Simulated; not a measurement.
# CdS: properties of a relaxed candidate, part 2 of 2

This session takes a relaxed cell of CdS and sets out to get its elastic tensor and get the carriers' masses.

DFT PBE, scalar-relativistic, plane waves, PAW. Earlier steps stand in the parts before.

**3. Band edges anywhere in the zone**

input.yaml

```yaml
crystal:
  lattice:
    - [7.2080003, 0.0, 0.0]
    - [0.0, 7.2080003, 0.0]
    - [0.0, 0.0, 4.2120102]
  atoms:
    - { symbol: Cd, position: [0.678677, 0.678677, 0.0] }
    - { symbol: Cd, position: [0.178677, 0.821323, 0.5] }
    - { symbol: Cd, position: [0.821323, 0.178677, 0.5] }
    - { symbol: Cd, position: [0.321323, 0.321323, 0.0] }
    - { symbol: S, position: [0.8175, 0.8175, 0.5] }
    - { symbol: S, position: [0.1825, 0.1825, 0.5] }
    - { symbol: S, position: [0.6825, 0.3175, 0.0] }
    - { symbol: S, position: [0.3175, 0.6825, 0.0] }
basis:
  ecutwfc: 420
kpoints:
  mp_grid: { grid: [4, 4, 6] }
  band_path: { path: [VBM, CBM], npoints: 2 }
hamiltonian:
  xc: pbe
scf:
  occupations: { method: gaussian, width: 0.02 }
output:
  forces: false
  stress: false
  eigenvalues: true
checkpoint:
  read: start.run
  write: ck
  compress: false
  write_wavefunctions: false
  write_every: 100000
```

Started as:

```console
$ dft run input.yaml --threads 4 --pin off --max-ram 8192MiB --backend cpu --events-out ev --progress --plain --runs-dir out
```

What it wrote, cut to the lines that bear on the results:

```text
[...]
SCF converged after 3 iterations
Free energy (F): -36631.090542 eV
[...]
E sigma→0 (E₀):  -36631.090542 eV
Fermi energy:    6.237005 eV
[...]
--- Band table (eV; the first three rows and the last of 24) ---
[...]
```

Wall time 14 s (4 threads of Arm Neoverse V2, shared host); peak memory 0.69 GiB.

start.run is the saved state of the run that this one goes on from.

**4. Levels beside the edges**

input.yaml: that of step 3 with these lines changed.

```diff
@@ -18,3 +18,2 @@
   mp_grid: { grid: [4, 4, 6] }
-  band_path: { path: [VBM, CBM], npoints: 2 }
 hamiltonian:
@@ -27,2 +26,35 @@
   eigenvalues: true
+  eigenstates:
+    kpoints:
+      - [0.0, 0.0, 0.0]
+      - [0.022943778, 0.0, 0.0]
+      - [-0.022943778, 0.0, 0.0]
+      - [0.0, 0.022943778, 0.0]
+      - [0.0, -0.022943778, 0.0]
+      - [0.0, 0.0, 0.013407245]
+      - [0.0, 0.0, -0.013407245]
+      - [0.016223701, 0.016223701, 0.0]
+      - [-0.016223701, -0.016223701, 0.0]
+      - [0.016223701, 0.0, 0.009480354]
+      - [-0.016223701, 0.0, -0.009480354]
+      - [0.0, 0.016223701, 0.009480354]
+      - [0.0, -0.016223701, -0.009480354]
+      - [0.013246596, 0.013246596, 0.007740676]
+      - [-0.013246596, -0.013246596, -0.007740676]
+      - [0.0, 0.0, 0.0]
+      - [0.022943778, 0.0, 0.0]
+      - [-0.022943778, 0.0, 0.0]
+      - [0.0, 0.022943778, 0.0]
+      - [0.0, -0.022943778, 0.0]
+      - [0.0, 0.0, 0.013407245]
+      - [0.0, 0.0, -0.013407245]
+      - [0.016223701, 0.016223701, 0.0]
+      - [-0.016223701, -0.016223701, 0.0]
+      - [0.016223701, 0.0, 0.009480354]
+      - [-0.016223701, 0.0, -0.009480354]
+      - [0.0, 0.016223701, 0.009480354]
+      - [0.0, -0.016223701, -0.009480354]
+      - [0.013246596, 0.013246596, 0.007740676]
+      - [-0.013246596, -0.013246596, -0.007740676]
+    e_range: [-2.704854, 2.704854]
 checkpoint:
```

Started as:

```console
$ dft run input.yaml --threads 4 --pin off --max-ram 8192MiB --backend cpu --events-out ev --progress --plain --runs-dir out
```

What it wrote, cut to the lines that bear on the results:

```text
Warning: checkpoint.read: basis.xc_grid differs: saved 2, current 1 (points along each axis for each point of the dense box; where the key is left out runs that use forces, runs that use the stress, dielectric runs by a finite field, finite-displacement phonons, runs of [...]
Warning: RAYON_NUM_THREADS=4 ignored (pool sized by the plan → 4); use --threads N
[...]
[... 4 set-up lines as earlier in the session ...]
[...]
Crystal: 8 atoms, lattice volume = 218.836 Å³
Basis set: ecut = 420 eV, 4223 PW (Γ)
Bands: 63, of which v1, the nominal top of the filled ones, is band 52 counted from 1 (51 counted from 0)
[... 2 set-up lines as earlier in the session ...]
k-points: 24 of 96
[...]
SCF iter   1: F=—  HF=-36631.090832 eV  |F-HF|=—  |Δ(HF+E_count)|=         —  Δρ=5.16e-6  dr2=9.46e-8  ethr=1.57e-7  ⟨swp⟩=3.0  Hψ=9830  notcnv=0
[...]
SCF iter   3: F=-36631.090542 eV  HF=-36631.090542 eV  |F-HF|=5.60e-9  |Δ(HF+E_count)|=   4.67e-8  Δρ=1.01e-6  dr2=6.04e-9  ethr=4.77e-11  ⟨swp⟩=1.0  Hψ=3845  notcnv=0
[...]
NSCF: frozen V_eff on 30 k-points
SCF converged after 3 iterations
Free energy (F): -36631.090542 eV
[...]
E sigma→0 (E₀):  -36631.090542 eV
Fermi energy:    6.237005 eV
[...]
--- Band table (eV; the first three rows and the last of 24) ---
[...]
```

Run time: 8.6 s. Hardware: 4 threads of Arm Neoverse V2, shared host; peak memory 0.69 GiB.

The search puts the valence top at k = (0.000, 0.000, 0.000) and the conduction bottom at (0.000, 0.000, 0.000), 1.20 eV apart.

Effective masses from the curvature, by central differences over 0.02 1/Å, in electron masses along Cartesian directions (n/a: flat, of the wrong sign, or not an extremum):

| carrier | band | x | y | z | [110] | [101] | [011] | [111] |
| --- | --- | --- | --- | --- | --- | --- | --- | --- |
| hole | 52 | 1.73 | 1.73 | 0.12 | 1.73 | 0.26 | 0.26 | 0.37 |
| electron | 53 | 0.15 | 0.15 | 0.12 | 0.15 | 0.13 | 0.13 | 0.14 |

**5. Results**

This closing draws on all 2 parts.

| quantity | value |
| --- | --- |
| C11, C12, C44 (relaxed-ion) | 58, 41, 13 GPa |
| C33, C13, C66 (relaxed-ion) | 87, 42, 16 GPa |
| B, G, E (Hill) (relaxed-ion) | 49, 13, 37 GPa |
| Poisson ratio (relaxed-ion) | 0.38 |
| Debye temperature | 195 K |
| gap over the zone | 1.20 eV, direct |
| valence top, conduction bottom (fractional k) | (0.000, 0.000, 0.000), (0.000, 0.000, 0.000) |
| hole masses | 0.12 to 1.73 m0 along the directions sampled |
| electron masses | 0.12 to 0.15 m0 along the directions sampled |

The tensor is positive definite (least eigenvalue 13 GPa), so the crystal resists every homogeneous strain. B/G = 3.68 lies over 1.75, which by Pugh's rule of thumb suggests ductile behaviour (a rule drawn from metals; insulators like this are brittle in practice); Young's modulus ranges from about 26 to 52 GPa with direction. The curvatures give 0.12 to 0.15 m0 for electrons and 0.12 to 1.73 m0 for holes. These cover the sampled directions only.
